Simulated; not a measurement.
Input and steps of a relaxation of cell and atoms on an ordered 8-atom cell of AlGa3Sb4 on the zincblende lattice (P-43m) (PBE). It starts from a guessed cell.

```yaml
crystal:
  lattice:
    - [5.9614879395, 0.0, 0.0]
    - [0.0, 5.9614879395, 0.0]
    - [0.0, 0.0, 5.9614879395]
  atoms:
    - { symbol: Al, position: [0.0, 0.0, 0.0] }
    - { symbol: Sb, position: [0.25, 0.25, 0.25] }
    - { symbol: Ga, position: [0.5, 0.5, 0.0] }
    - { symbol: Sb, position: [0.75, 0.75, 0.25] }
    - { symbol: Ga, position: [0.5, 0.0, 0.5] }
    - { symbol: Sb, position: [0.75, 0.25, 0.75] }
    - { symbol: Ga, position: [0.0, 0.5, 0.5] }
    - { symbol: Sb, position: [0.25, 0.75, 0.75] }
kpoints:
  mp_grid: { grid: [4, 4, 4] }
hamiltonian:
  xc: pbe
scf:
  occupations: { method: fermi_dirac, width: 0.02 }
relax:
  f_tol: 0.005
  cell: {}
```

The trajectory has 5 recorded frames, each with fractional positions and then forces in eV/Å along x, y and z. Some frames, the last among them, repeat a geometry solved again on a basis re-selected at its cell; pressure is positive in compression.

Step 1: energy 0.0 meV/atom from step 1, largest force component 0.025 eV/Å, pressure +7.75 GPa; a = 5.961 Å, b = 5.961 Å, c = 5.961 Å, α = 90.00°, β = 90.00°, γ = 90.00°
```
Al 0.0000 0.0000 0.0000     0.000   0.000   0.000
Sb 0.2500 0.2500 0.2500     0.025   0.025   0.025
Ga 0.5000 0.5000 0.0000     0.000   0.000   0.000
Sb 0.7500 0.7500 0.2500    -0.025  -0.025   0.025
Ga 0.5000 0.0000 0.5000     0.000   0.000   0.000
Sb 0.7500 0.2500 0.7500    -0.025   0.025  -0.025
Ga 0.0000 0.5000 0.5000     0.000   0.000   0.000
Sb 0.2500 0.7500 0.7500     0.025  -0.025  -0.025
```

**Question.** How does the relaxation go on, and where does it end?

**Answer.**
Step 2: energy -73.7 meV/atom from step 1, largest force component 0.028 eV/Å, pressure -0.69 GPa; a = 6.252 Å, b = 6.252 Å, c = 6.252 Å, α = 90.00°, β = 90.00°, γ = 90.00°
```
Al 0.0000 0.0000 0.0000     0.000   0.000   0.000
Sb 0.2506 0.2506 0.2506    -0.028  -0.028  -0.028
Ga 0.5000 0.5000 0.0000     0.000   0.000   0.000
Sb 0.7494 0.7494 0.2506     0.028   0.028  -0.028
Ga 0.5000 0.0000 0.5000     0.000   0.000   0.000
Sb 0.7494 0.2506 0.7494     0.028  -0.028   0.028
Ga 0.0000 0.5000 0.5000     0.000   0.000   0.000
Sb 0.2506 0.7494 0.7494    -0.028   0.028   0.028
```

Step 3: energy -74.8 meV/atom from step 1, largest force component 0.005 eV/Å, pressure -0.19 GPa; a = 6.226 Å, b = 6.226 Å, c = 6.226 Å, α = 90.00°, β = 90.00°, γ = 90.00°
```
Al 0.0000 0.0000 0.0000     0.000   0.000   0.000
Sb 0.2500 0.2500 0.2500     0.005   0.005   0.005
Ga 0.5000 0.5000 0.0000     0.000   0.000   0.000
Sb 0.7500 0.7500 0.2500    -0.005  -0.005   0.005
Ga 0.5000 0.0000 0.5000     0.000   0.000   0.000
Sb 0.7500 0.2500 0.7500    -0.005   0.005  -0.005
Ga 0.0000 0.5000 0.5000     0.000   0.000   0.000
Sb 0.2500 0.7500 0.7500     0.005  -0.005  -0.005
```

Step 4: energy -75.0 meV/atom from step 1, largest force component 0.000 eV/Å, pressure -0.02 GPa; a = 6.218 Å, b = 6.218 Å, c = 6.218 Å, α = 90.00°, β = 90.00°, γ = 90.00°
```
Al 0.0000 0.0000 0.0000     0.000   0.000   0.000
Sb 0.2501 0.2501 0.2501     0.000   0.000   0.000
Ga 0.5000 0.5000 0.0000     0.000   0.000   0.000
Sb 0.7499 0.7499 0.2501     0.000   0.000   0.000
Ga 0.5000 0.0000 0.5000     0.000   0.000   0.000
Sb 0.7499 0.2501 0.7499     0.000   0.000   0.000
Ga 0.0000 0.5000 0.5000     0.000   0.000   0.000
Sb 0.2501 0.7499 0.7499     0.000   0.000   0.000
```

Step 5: energy -75.8 meV/atom from step 1, largest force component 0.000 eV/Å, pressure -0.02 GPa; a = 6.218 Å, b = 6.218 Å, c = 6.218 Å, α = 90.00°, β = 90.00°, γ = 90.00°
```
Al 0.0000 0.0000 0.0000     0.000   0.000   0.000
Sb 0.2501 0.2501 0.2501     0.000   0.000   0.000
Ga 0.5000 0.5000 0.0000     0.000   0.000   0.000
Sb 0.7499 0.7499 0.2501     0.000   0.000   0.000
Ga 0.5000 0.0000 0.5000     0.000   0.000   0.000
Sb 0.7499 0.2501 0.7499     0.000   0.000   0.000
Ga 0.0000 0.5000 0.5000     0.000   0.000   0.000
Sb 0.2501 0.7499 0.7499     0.000   0.000   0.000
```

In 4 steps the volume changed by +13.4 %; between the first SCF and the last, each on a basis chosen for its cell, the energy fell by 75.8 meV an atom. Final cell: space group P-43m (No. 215), cubic; conventional cell a = 6.218 Å, 30.04 Å³ an atom. Around Al lie 4 Sb at 2.69 Å; around Sb lie 3 Ga at 2.69 Å and 1 Al at 2.69 Å; around Ga lie 4 Sb at 2.69 Å.

Run as `dft run input.yaml --threads 4 --pin off --max-ram 6451MiB --backend cpu --events-out ev --progress --plain --runs-dir out`. It took 6.8 s on 4 threads of Intel(R) Xeon(R) 6975P-C (Granite Rapids), on a shared host, load about 0.2 per core; peak host memory 0.7 GiB.

These are computed values for a spin-unpolarised cell that may be hypothetical; none is a measurement.
